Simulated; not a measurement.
**OsC3: from a trial structure to a relaxed crystal**

Theory: DFT PBE, scalar-relativistic, plane waves, PAW. Cutoff 420 eV, Γ-centred k mesh, Gaussian smearing, no spin polarisation in the final step.

OsC3 was placed on the ReO3 structure type (Pm-3m, No. 221), with Os in place of Re, C in place of O, at a guessed volume.

```
Os C
1.0
     3.57009    0.00000    0.00000
     0.00000    3.57009    0.00000
     0.00000    0.00000    3.57009
Os C
1 3
Cartesian
  0.0000 0.0000 0.0000
  1.7850 0.0000 0.0000
  0.0000 1.7850 0.0000
  0.0000 0.0000 1.7850
```

Steps on the 6×6×6 mesh (4 atoms). 8 of 8 steps are shown, and the free energy counts from the last. Trial steps that were taken back and renewals of the plane-wave basis can be among the rows.

```
step  ΔF (meV/atom) V (Å³/atom) P (GPa)
   1         1047.2        11.38   104.17
   2          286.3        13.12    42.15
   3           50.7        14.64    10.55
   4           29.4        15.23     1.80
   5           28.9        15.37    -0.01
   6            1.2        15.37     2.08
   7            0.3        15.53     0.21
   8            0.0        15.53     0.22
```

A final relaxation ran on a 12×12×12 mesh. The relaxed crystal, Pm-3m (No. 221):

Space group Pm-3m (No. 221). a = 3.957 Å, b = 3.957 Å, c = 3.957 Å, α = 90.00°, β = 90.00°, γ = 90.00°
```json
{"atom": "Os", "site": "1a", "symmetry": "m-3m", "x": "0.0000", "y": "0.0000", "z": "0.0000"}
{"atom": "C", "site": "3d", "symmetry": "4/mm.m", "x": "0.5000", "y": "0.0000", "z": "0.0000"}
```

| Quantity | Value |
| --- | --- |
| Volume per atom | 15.49 Å³ |
| Density | 6.06 g/cm³ |
| Energy over the elements | 2.29 eV/atom |
| Gap on the 12×12×12 mesh | 0 eV (a metal) |

Energies over the elements count from the elements' standard structures at the same level, with no empirical corrections.

The final run used a 12×12×12 mesh on its 4-atom cell and 0.10 eV smearing. The k mesh leaves about 4 meV/atom of noise in metals. Spin–orbit coupling is left out.

A structure relaxed within its symmetry needn't be a true minimum.

Cost: 3 runs of about 0.27 core-minutes in all, on Intel Xeon 6975P-C (Granite Rapids) (shared hosts).